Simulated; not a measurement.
# Transmission past a defect: armchair SiC nanoribbon (N = 5, H edges), Stone-Wales bond rotation, part 2 of 4

What does the defect do to the conductance?

DFT PBE, plane waves, PAW; relaxation of a wire's period (the session's first sound run).

So far. Step 2 (Relaxation of atoms and period): The cell's length comes to 5.403 Å with spin left out.

## 3. The wire at its relaxed period

This step: DFT PBE, plane waves, PAW; channels and complex bands of a perfect wire.

At the relaxed period the Bloch states of the perfect wire are found at each energy: those that move forward count the open channels, and those that decay describe how a disturbance dies away inside the wire itself. An energy step of 0.035 eV is under the 0.039 eV that the program asks for its thermal average at 300 K.

The input, input.yaml:

```yaml
crystal:
  lattice:
    - [15.66, 0.0, 0.0]
    - [0.0, 7.0, 0.0]
    - [0.0, 0.0, 5.4028416522]
  atoms:
    - { symbol: Si, position: [0.305839606, 0.5, 0.007676056] }
    - { symbol: Si, position: [0.500008111, 0.5, 0.000966042] }
    - { symbol: Si, position: [0.694176616, 0.5, 0.007676056] }
    - { symbol: C, position: [0.303635706, 0.5, 0.330669961] }
    - { symbol: C, position: [0.500008111, 0.5, 0.332718261] }
    - { symbol: C, position: [0.696380516, 0.5, 0.330669961] }
    - { symbol: H, position: [0.242224268, 0.5, 0.425996358] }
    - { symbol: H, position: [0.757791954, 0.5, 0.425996358] }
    - { symbol: Si, position: [0.400863003, 0.5, 0.499695736] }
    - { symbol: Si, position: [0.599153219, 0.5, 0.499695736] }
    - { symbol: C, position: [0.401598366, 0.5, 0.831961249] }
    - { symbol: C, position: [0.598417856, 0.5, 0.831961249] }
    - { symbol: H, position: [0.223021076, 0.5, 0.8712367] }
    - { symbol: H, position: [0.776995146, 0.5, 0.8712367] }
kpoints:
  mp_grid: { grid: [1, 1, 15] }
scf:
  occupations: { method: fermi_dirac, width: 0.05 }
hamiltonian:
  xc: pbe
output:
  transmission:
    e_range: [-1.26, 1.26]
    de: 0.035
    kmesh: [1, 1]
    reduced_basis: true
    leads: [[0, 0]]
basis:
  ecutwfc: "350 eV"
```

Command:

```
> dft run input.yaml --threads 4 --pin off --max-ram 16384MiB --backend cpu --events-out ev --progress --plain --runs-dir out
```

Numbers of over 12 decimals in the logs are rounded to 6 here.

Log:

```text
Warning: basis.ecutwfc = 350 eV is below the records' recommended 420 eV, and the density's cutoff is lower with it unless basis.ecutrho_ratio is high enough to keep the records' density cutoff: compare with a run at a higher cutoff
[...]
Crystal: 14 atoms, lattice volume = 592.260 Å³
Basis set: ecut = 350 eV, 8787 PW (Γ)
Bands: 36, of which v1, the nominal top of the filled ones, is band 22 counted from 1 (21 counted from 0)
Symmetry: 4 space group operations
[...]
k-points: 8 of 15 (time reversal used)
[...]
SCF iter   1: F=—  HF=-4493.010511 eV  |F-HF|=—  |Δ(HF+E_count)|=         —  Δρ=2.15e-3  dr2=3.64e-2  ethr=1.77e-3  ⟨swp⟩=9.0  Hψ=1789  notcnv=0  defer=9
[...]
SCF iter   8: F=-4493.026680 eV  HF=-4493.026680 eV  |F-HF|=1.07e-8  |Δ(HF+E_count)|=   1.52e-7  Δρ=1.75e-6  dr2=1.69e-8  ethr=2.27e-10  ⟨swp⟩=13.4  Hψ=1442  notcnv=0
SCF 1 converged in 8 iterations: F = -4493.026680 eV  dr2 = 1.69e-8
[...]
transmission: 7 of 42 steps passed
transmission: 14 of 42 steps passed
[...]
transmission: 42 of 42 steps passed
Second SCF, for the conductance: iteration 1, dr2 3.819e-8 eV
Second SCF, for the conductance: iteration 2, dr2 9.496e-9 eV
Second SCF, for the conductance: iteration 3, dr2 1.905e-9 eV
transmission: 7 of 42 steps passed
transmission: 14 of 42 steps passed
[...]
transmission: 42 of 42 steps passed
SCF converged after 8 iterations
Free energy (F): -4493.026680 eV
[...]
Internal energy: -4493.026680 eV  (E = F + TS)
E sigma→0 (E₀):  -4493.026680 eV
Fermi energy:    -1.041663 eV
[...]
--- Band table (eV; the first three rows and the last of 8) ---
  k-point 0: bands = [... 18 lower, -4.0571, -3.0455, -2.6456, -2.1349, 0.0607, 0.2618, 0.8669, 1.0758, ... 10 higher]
  k-point 1: bands = [... 18 lower, -4.0881, -3.0423, -2.7201, -2.1856, 0.0982, 0.3544, 0.8854, 1.0421, ... 10 higher]
  k-point 2: bands = [... 18 lower, -4.1860, -3.0562, -2.8930, -2.3263, 0.2014, 0.5881, 0.9429, 0.9655, ... 10 higher]
  k-point 7: bands = [... 18 lower, -4.4426, -3.8317, -3.4581, -2.8389, 0.2859, 1.0838, 1.7310, 1.7586, ... 10 higher]
--- Transmission ---
  basis      : 799 plane waves across, 7 finite elements along
  points     : 1, standing for a mesh of 1 x 1
  filling    : by a second SCF (3 iterations) under fermi_dirac of width 0.025852 eV on a mesh of 1 x 1 x 19, whose Fermi level is -1.039093 eV
  energies   : 73 from -1.260000 to 1.260000 eV about the Fermi level, 0.035000 eV apart; the leads are filled to 0.000000 eV, and channels, transmission and decay are at 0.000000 eV
  crystal 0  : C5H4Si5, at the sites [0, 0], period 5.4028 Å: whole cells are its period
    offset         : up to 0.0000 Å between an atom of the period and one for which it stands
    filled         : 3.8 meV over the level at which it is neutral
    channels       : 0.000000e0 a spin
    conductance    : none, the energies end too early or step too widely for 300 K: set another output.transmission.e_range or a lower de, or, where they end at an eighth of basis.ecutwfc, a higher one
    slowest decay  : 0.2155 /Å at (0.0000, 0.0000)
```

It took 3.4 min on 4 threads of Arm Neoverse V2, shared host; peak memory 1.4 GiB; 11 min of CPU time.

The column dr2 measures how far the density is from self-consistency, as an energy; F and HF (Harris–Foulkes) agree once it is small.

This step gave:

```
channels at the energy nearest the Fermi level, one spin        : 0
slowest decay in the lead at the energy nearest the Fermi level : 0.2155 Å⁻¹
band gap                                                        : 2.196 eV
```

Table of open channels of the lead, one spin by energy, zero at the Fermi level:

energy (eV), open channels of the lead, one spin and a bar:
```
   -1.190       1.00 ##############################
   -1.085       0.00 
   -1.015       0.00 
   -0.910       0.00 
   -0.805       0.00 
   -0.700       0.00 
   -0.595       0.00 
   -0.490       0.00 
   -0.385       0.00 
   -0.315       0.00 
   -0.210       0.00 
   -0.105       0.00 
    0.000       0.00 
    0.105       0.00 
    0.210       0.00 
    0.315       0.00 
    0.385       0.00 
    0.490       0.00 
    0.595       0.00 
    0.700       0.00 
    0.805       0.00 
    0.910       0.00 
    1.015       0.00 
    1.085       0.00 
    1.190       1.00 ##############################
```

The slowest values at each energy, most degenerate partners merged, listed up to 1.5 1/Å. Table of Im kz of the slowest decaying states by energy, zero at the Fermi level:

```csv
energy (eV),decay 1 (Å⁻¹),decay 2 (Å⁻¹),decay 3 (Å⁻¹),decay 4 (Å⁻¹)
-1.26,0.150,0.371,0.378,0.403
-1.16,0.166,0.372,0.380,0.407
-1.05,0.0767,0.179,0.373,0.381
-0.94,0.130,0.189,0.373,0.382
-0.84,0.164,0.198,0.373,0.383
-0.77,0.182,0.203,0.373,0.383
-0.67,0.203,0.208,0.373,0.383
-0.56,0.213,0.220,0.372,0.383
-0.46,0.216,0.234,0.371,0.383
-0.35,0.217,0.244,0.369,0.382
-0.24,0.218,0.253,0.368,0.381
-0.14,0.218,0.259,0.366,0.380
-0.04,0.216,0.263,0.364,0.378
0.00,0.216,0.264,0.363,0.377
0.04,0.215,0.264,0.362,0.376
0.14,0.211,0.265,0.359,0.374
0.24,0.207,0.262,0.356,0.372
0.35,0.201,0.258,0.353,0.369
0.46,0.194,0.250,0.349,0.360
0.56,0.186,0.239,0.343,0.345
0.67,0.176,0.224,0.323,0.340
0.77,0.165,0.203,0.301,0.335
0.84,0.155,0.184,0.284,0.332
0.94,0.139,0.148,0.255,0.326
1.05,0.0860,0.119,0.220,0.321
1.16,0.0925,0.174,0.314,0.334
1.26,0.0493,0.105,0.307,0.328
```

By hand: a barrier of this wire, of length L, would pass T ∝ exp(−2κL) at this energy; with κ = 0.215 Å⁻¹ one decade takes ln 10 / (2κ) = 5.34 Å.

At the computed energy nearest the Fermi level there are 0 channels a spin; the gap is 2.20 eV.

(Continued in part 3 of 4.)

[Logs are printed without paths, hosts, clocks, repeated set-up lines and the standing remarks that a program may print on its own settings, such as how far it seeks lower states.]

[Hosts, paths, dates, database ids (printed as entryN), source tags and the programs' standing remarks are cut or masked in the printed files.]
